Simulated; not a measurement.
input.yaml

```yaml
crystal:
  lattice:
    - [3.9540713024, 0.0, 0.0]
    - [-1.9770356512, 3.4243261962, 0.0]
    - [0.0, 0.0, 2.4238457083]
  atoms:
    - { symbol: Ni, position: [0.0, 0.0, 0.0], spin: 0.8 }
    - { symbol: Ni, position: [0.3333333333, 0.6666666667, 0.5], spin: 0.8 }
    - { symbol: Ni, position: [0.6666666667, 0.3333333333, 0.5], spin: 0.8 }
hamiltonian:
  xc: blyp
  pseudopotentials:
    kind: paw
    paw:
      Ni: "pseudopotentials/Ni.paw"
basis:
  ecutwfc: 420
  fft_grid_basis: typed
kpoints:
  mp_grid: { grid: [9, 9, 13], shift: [0, 0, 0] }
magnetization:
  spin_polarized: true
scf:
  occupations: { method: fermi_dirac, width: 0.05 }
relax:
  max_steps: 60
  f_tol: 0.01
  cell: {}
```

Terminal output

```
Engine: dft, x86_64-unknown-linux-gnu
Pseudopotentials: kind: paw
Pseudopotential: Ni, paw, valence charge 18, recommended cutoff 420 eV (normal) 
Functional definition: BLYP
  parameter beta = 0.0042
  parameter a = 0.04918
  parameter b = 0.132
  parameter c = 0.2533
  parameter d = 0.349
  exchange = b88_x(beta = beta)
  correlation = lyp_c(a = a, b = b, c = c, d = d)
Crystal: 3 atoms, lattice volume = 32.819 Å³
Basis set: ecut = 420 eV, 621 PW (Γ), exchange–correlation on 54×54×36 points (8 copies of the dense FFT grid, shifted against one another)
Bands: 34, of which v1, the nominal top of the filled ones, is band 27 counted from 1 (26 counted from 0)
Symmetry: 24 space group operations
Space group: P6/mmm (ITA 191), of the structure as read, at distance tolerance 3.2e-5 Å
Magnetic group: BNS 191.233 (UNI 1463), of the structure as read, at distance tolerance 3.2e-5 Å
k-points: 84 of 1053
Non-local potential: Ni, projectors of the file, l = 0: 3, l = 1: 2, l = 2: 3, l = 3: 1
PAW form: soft (Blöchl's): semilocal exchange-correlation on the pseudo side does not see the compensation charge
PAW frozen core: Ni, regenerated for the run's functional, and the local potential with it (the file was generated under x = pbe(κ = 0.804, μ = 0.2195149727645171), c = pbe(β = 0.06672455060314922))
PAW one-centre angular grid: Ni, 590 points (default); XC on 64 Gauss nodes
Initial density: superposition of atomic densities (chi_scale 0.1, normalization cell)
Starting moments: Σ|m| = 2.4 μB on 3 of 3 sites
Initial wavefunctions: pseudopotential atomic-orbital guess
Functional: x = b88, c = lyp
iter 1 solved again at ethr=1.29e-3 eV; its pass at ethr=3.10e-3 eV (dr2=6.97e-1 eV) is discarded
SCF iter   1: F=—  HF=-17540.919956 eV  |F-HF|=—  |Δ(HF+E_count)|=         —  Δρ=5.06e-2 (↑1.24e-2 ↓5.06e-2)  dr2=6.98e-1  dr2_m=1.25e-1  M=2.356 μB ∫|m|=2.485 μB  β_m=0.30  ethr=1.29e-3  ⟨swp⟩=1.0  Hψ=25957  notcnv=0
Mixer restart at iter 1: flushing history
...
SCF iter   8: F=—  HF=-17544.537649 eV  |F-HF|=—  |Δ(HF+E_count)|=  3.64e-12  Δρ=6.99e-8 (↑1.61e-8 ↓6.99e-8)  dr2=9.89e-13  dr2_m=3.41e-13  M=1.915 μB ∫|m|=2.143 μB  β_m=0.89  ethr=1.00e-12  ⟨swp⟩=1.0  Hψ=5712  notcnv=0
SCF iter   9: F=—  HF=-17544.537649 eV  |F-HF|=—  |Δ(HF+E_count)|=  3.64e-12  Δρ=3.11e-7 (↑4.63e-8 ↓3.11e-7)  dr2=4.18e-11  dr2_m=5.64e-12  M=1.915 μB ∫|m|=2.143 μB  β_m=0.76  ethr=1.00e-12  ⟨swp⟩=1.0  Hψ=5712  notcnv=0
SCF iter  10: F=-17544.537649 eV  HF=-17544.537649 eV  |F-HF|=2.18e-11  |Δ(HF+E_count)|=    0.00e0  Δρ=2.12e-7 (↑3.23e-8 ↓2.12e-7)  dr2=1.90e-11  dr2_m=2.61e-12  M=1.915 μB ∫|m|=2.143 μB  ethr=1.00e-12  ⟨swp⟩=3.0  Hψ=19471  notcnv=0
SCF 8 converged in 10 iterations: F = -17544.537649 eV  dr2 = 1.90e-11
relax step   8: F+E_penalty+E_count = -17544.53764942 eV  Δ(F+E_penalty+E_count) = -1.261e-5 eV  max|allowed force component| = 1.850e-17 eV/Å  Δτ_max = 0.0000 Å  P = +0.002 GPa  Ω = 35.068 Å³  stress off target by 2.56e-3 GPa  SCF on the basis re-selected at this cell (its energy is not comparable with the rows above)  (10 SCF iters)
basis re-selected at this cell: Δ(F+E_penalty+E_count) = -1.261e-5 eV, ΔP = -0.000 GPa vs the last step (what re-selecting the basis moved, of the pressure what is left beyond the Pulay correction that the steps carried, after the strain that the cell walked since its last selection, with what the two solves' SCF thresholds leave and, on support functions, any second-order correction that the steps lacked; it is no measure of the basis error at this ecutwfc). This SCF's stress stands 2.56e-3 GPa from its target on what of the cell is left free (relax.cell.stress_tol is 5.00e-2 GPa) and its largest allowed force component is 1.85e-17 eV/Å (relax.f_tol is 1.00e-2 eV/Å): within both
SCF converged after 10 iterations
Magnetization: 1.9146 μB (27.9573 up, 26.0427 down)
Absolute magnetization: 2.1452 μB (∫|ρ↑−ρ↓|, with the PAW one-centre terms)
Spin contamination: 0.0204 ħ² per cell (⟨S²⟩ above its minimum at these occupations)
Per-site moments (μB) at R_I (Å): [(0.6427494288335726, 1.0147344499910294), (0.6896846120831139, 0.966247918575355), (0.6896846120831138, 0.966247918575355)]
Free energy (F): -17544.537649 eV
Harris-Foulkes:  -17544.537649 eV  (|F-HF|=2.18e-11)
Internal energy: -17544.483926 eV  (E = F + TS)
E sigma→0 (E₀):  -17544.510788 eV
Entropy (-TS):   -0.053723 eV (-17.908 meV/atom)
Fermi energy:    17.002192 eV
--- Per-component energies (eV) ---
  E_band       = -901.801079
  E_kinetic    = 847.531292
  E_local      = -10699.213551  (includes V_loc(G=0)·N_el)
  E_nonlocal   = 1898.149621
  E_hartree    = 4475.765191
  E_xc         = -248.095513
  E_vxc        = -319.180211  (∫ρ·V_xc dr)
  E_paw        = -4926.561558  (= ΣΔE_a)
  E_vpaw       = -1580.619856  (= ΣTr[D̂ρ^β])
  E_aug_tail   = 0.001277  (compensation charges beyond the density's cutoff)
  E_ewald      = -8892.072197
  E_core_change = 0.011512  (= ΣΔE_core)
  E_smearing   = -0.053723  (= −TS)
  E_closure    = -0.000000  (closes the sum)
  Σ components = -17544.537649   (vs F -17544.537649, Δ=0.00e0)
--- Forces (eV/Å), atoms counted from 1 ---
  atom   1  Ni     0.00000000     0.00000000     0.00000000
  atom   2  Ni    -0.00000000    -0.00000000    -0.00000000
  atom   3  Ni     0.00000000     0.00000000     0.00000000
  max |Σ_I F_I| component: 4.63e-18 eV/Å
--- Stress (GPa, compression-positive) ---
        0.002555       0.000000      -0.000000
       -0.000000       0.002555      -0.000000
       -0.000000      -0.000000       0.001724
  P = ⅓ Tr σ = 0.0023 GPa (0.023 kbar)
--- Relaxed structure (6 steps of the walk, 6 accepted, 2 SCFs on fresh bases) ---
  F+E_penalty+E_count = -17544.53764942 eV   max|allowed force component| = 1.850e-17 eV/Å   (the final SCF, on the basis selected at the relaxed cell)
  cell:  # Å, volume = 35.0679 Å³
    - [4.057189061042885, -1.2685536663408926e-33, 7.928460414630579e-35]
    - [-2.0285945305214423, 3.513628794819472, 3.0367010452531637e-34]
    - [4.86014623406369e-35, 2.4300731170318447e-34, 2.459962303008556]
  atoms:
    - { symbol: Ni, position: [4.478434377240375e-34, -1.3181858410952424e-35, 0.0] }
    - { symbol: Ni, position: [0.3333333333333333, 0.6666666666666666, 0.4999999999999999] }
    - { symbol: Ni, position: [0.6666666666666666, 0.3333333333333333, 0.4999999999999999] }
```

Command:

```sh
dft run input.yaml --threads 2 --pin off --max-ram 5120MiB --backend cpu --events-out ev --progress --plain --runs-dir out
```

On 2 threads of Intel(R) Xeon(R) Platinum 8375C CPU @ 2.90GHz (Ice Lake) (shared host) this took about 67 s of wall time and 120 s of CPU time.
